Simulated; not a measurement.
**Settings compared: Rb$_{2}$PtCl$_{6}$**

Run with:

```bash
dft run input.yaml --threads 1 --pin off --max-ram 2560MiB --backend cpu --events-out ev --progress --plain --runs-dir out
```

input.yaml:

```yaml
crystal:
  lattice:
    - [0.0, 4.914671, 4.914671]
    - [4.914671, 0.0, 4.914671]
    - [4.914671, 4.914671, 0.0]
  atoms:
    - { symbol: Rb, position: [0.25, 0.25, 0.25] }
    - { symbol: Rb, position: [0.75, 0.75, 0.75] }
    - { symbol: Pt, position: [0.0, 0.0, 0.0] }
    - { symbol: Cl, position: [0.76027, 0.23973, 0.23973] }
    - { symbol: Cl, position: [0.23973, 0.76027, 0.23973] }
    - { symbol: Cl, position: [0.23973, 0.76027, 0.76027] }
    - { symbol: Cl, position: [0.76027, 0.23973, 0.76027] }
    - { symbol: Cl, position: [0.23973, 0.23973, 0.76027] }
    - { symbol: Cl, position: [0.76027, 0.76027, 0.23973] }
  symmetry: { tolerance: 0.0003 }
kpoints:
  mp_grid: { grid: [3, 3, 3], shift: [0, 0, 0] }
magnetization:
  spin_polarized: false
scf:
  occupations: { method: fermi_dirac, width: 0.0151 }
hamiltonian:
  pseudopotentials: { kind: paw }
  xc: pbesol
basis:
  ecutwfc: 420
output:
  forces: true
  stress: true
  eigenvalues: true
  write_density: true
  write_potential: true
  elf: true
  volumetric_format: npy
```

Origin of the cell: a known structure type with other elements, at an estimated volume, so it need not be a known compound.

Output of this run (shortened):

```
Pseudopotentials: kind: paw
Pseudopotential: Rb, paw, valence charge 9, recommended cutoff 420 eV (normal), Rb.paw
Pseudopotential: Pt, paw, valence charge 18, recommended cutoff 420 eV (normal), Pt.paw
Pseudopotential: Cl, paw, valence charge 7, recommended cutoff 420 eV (normal), Cl.paw
Functional definition: PBEsol
  exchange = pbesol_x
  correlation = pbesol_c
Crystal: 9 atoms, lattice volume = 237.418 Å³
Basis set: ecut = 420 eV, 4645 PW (Γ), exchange–correlation on 96×96×96 points (8 copies of the dense FFT grid, shifted against one another)
Bands: 48, of which v1, the nominal top of the filled ones, is band 39 counted from 1 (38 counted from 0)
Symmetry: 48 space group operations
Space group: Fm-3m (ITA 225), of the structure as read, at distance tolerance 1.9e-3 Å
k-points: 4 of 27
[… 8 lines left out …]
Initial density: superposition of atomic densities (neutral atoms: chi_scale 0, normalization atom), corrected by the library's trained network
Functional: x = pbesol(κ = 0.804, μ = 0.123457), c = pbesol(β = 0.046)
SCF iter   1: F=—  HF=-25193.886526 eV  Δρ=4.09e-3  dr2=5.62e-2
SCF iter   2: F=—  HF=-25193.877559 eV  Δρ=1.88e-3  dr2=9.57e-3  defer=19
SCF iter   3: F=—  HF=-25193.876167 eV  Δρ=8.74e-4  dr2=2.18e-3  defer=19
SCF iter   4: F=—  HF=-25193.876120 eV  Δρ=2.56e-4  dr2=1.22e-4  defer=19
SCF iter   5: F=—  HF=-25193.876206 eV  Δρ=3.80e-5  dr2=5.73e-6  defer=19
SCF iter   6: F=—  HF=-25193.876003 eV  Δρ=1.36e-5  dr2=6.92e-7  defer=19
SCF iter   7: F=-25193.876003 eV  HF=-25193.876003 eV  Δρ=3.95e-6  dr2=5.75e-8
SCF 1 converged in 7 iterations: F = -25193.876003 eV  dr2 = 5.75e-8
SCF converged after 7 iterations
Free energy (F): -25193.876003 eV
Harris-Foulkes:  -25193.876003 eV  (|F-HF|=1.08e-8)
Internal energy: -25193.876003 eV  (E = F + TS)
E sigma→0 (E₀):  -25193.876003 eV
Fermi energy:    4.246409 eV
--- Per-component energies (eV) ---
  E_band       = -694.437256
  E_kinetic    = 1982.798711
  E_local      = -6219.369520  (includes V_loc(G=0)·N_el)
  E_nonlocal   = 724.747645
  E_hartree    = 2233.167641
  E_xc         = -1152.431093
  E_vxc        = -1300.186203  (∫ρ·V_xc dr)
  E_paw        = -18303.942182  (= ΣΔE_a)
  E_vpaw       = -348.762951  (= ΣTr[D̂ρ^β])
  E_aug_tail   = 0.000727  (compensation charges beyond the density's cutoff)
  E_ewald      = -4459.852847
  E_core_change = 1.004915  (= ΣΔE_core)
  E_smearing   = -0.000000  (= −TS)
  Σ components = -25193.876003   (vs F -25193.876003, Δ=0.00e0)
--- Forces (eV/Å), atoms counted from 1 ---
  atom   1  Rb     0.000000    -0.000000     0.000000
  atom   2  Rb     0.000000     0.000000     0.000000
  atom   3  Pt    -0.000000     0.000000     0.000000
  atom   4  Cl    -0.507932    -0.000000     0.000000
  atom   5  Cl     0.000000    -0.507932     0.000000
  atom   6  Cl     0.507932     0.000000     0.000000
  atom   7  Cl    -0.000000     0.507932    -0.000000
  atom   8  Cl     0.000000    -0.000000    -0.507932
  atom   9  Cl    -0.000000     0.000000     0.507932
  max |Σ_I F_I| component: 1.13e-16 eV/Å
--- Stress (GPa, compression-positive) ---
       -1.155971       0.000000      -0.000000
        0.000000      -1.155971       0.000000
       -0.000000       0.000000      -1.155971
  P = ⅓ Tr σ = -1.1560 GPa (-11.560 kbar)
```

The same input was run again with these changes:

1. `basis.ecutwfc` 420 → "250 eV"; `hamiltonian.hubbard` default → { sites: [{ species: Pt, l: d, u_eff: 1.0 }], double_counting: fll }
2. `scf.algorithm` default → density_mixing
3. `magnetization` { spin_polarized: false } → { spin_polarized: true } (starts: random); `total_charge` default → 1; typed moments: Rb1 -2, Rb2 -0.5, Pt3 4, Cl4 1, Cl5 -2, Cl6 -4, Cl7 -2, Cl8 -2, Cl9 -4
4. `basis.ecutrho_ratio` default → 0; `scf.max_iter` default → 100

| run | end | SCF iterations | P (GPa) | max force component (eV/Å) | gap on mesh (eV) | moment (μB) | ΔE(σ→0) (meV/atom) |
| --- | --- | --- | --- | --- | --- | --- | --- |
| base | converged | 7 | -1.16 | 0.508 | 1.89 | – | 0 |
| 1 | converged | 9 | -0.78 | 0.402 | 1.96 | – | – |
| 2 | converged | 7 | -1.16 | 0.508 | 1.89 | – | 0.00 |
| 3 | converged | 15 | – | 0.609 | none | 1.00 | – |
| 4 | input refused | 0 | – | – | – | – | – |

Energies are compared only where functional, datasets, charge and starting cell are the same.

Not properties of the system: run 1 (too coarse or loose: `basis.ecutwfc` = "250 eV").

Caveats of the base run: no spin-orbit coupling, though heavy elements are present.

Run 1: the cutoff lies below the datasets' advice.
Run 3: a starting moment was lost; charged cell with a uniform background, whose pressure depends on convention; one start, so the magnetic state may not be the lowest; the k mesh is coarse if the cell is a metal; typed moments were cut to what the open shells hold.

Time of the base run: 4.3 s on 1 thread of Arm Neoverse V1, on a shared host, peak memory 0.45 GiB, from the program's own first density.
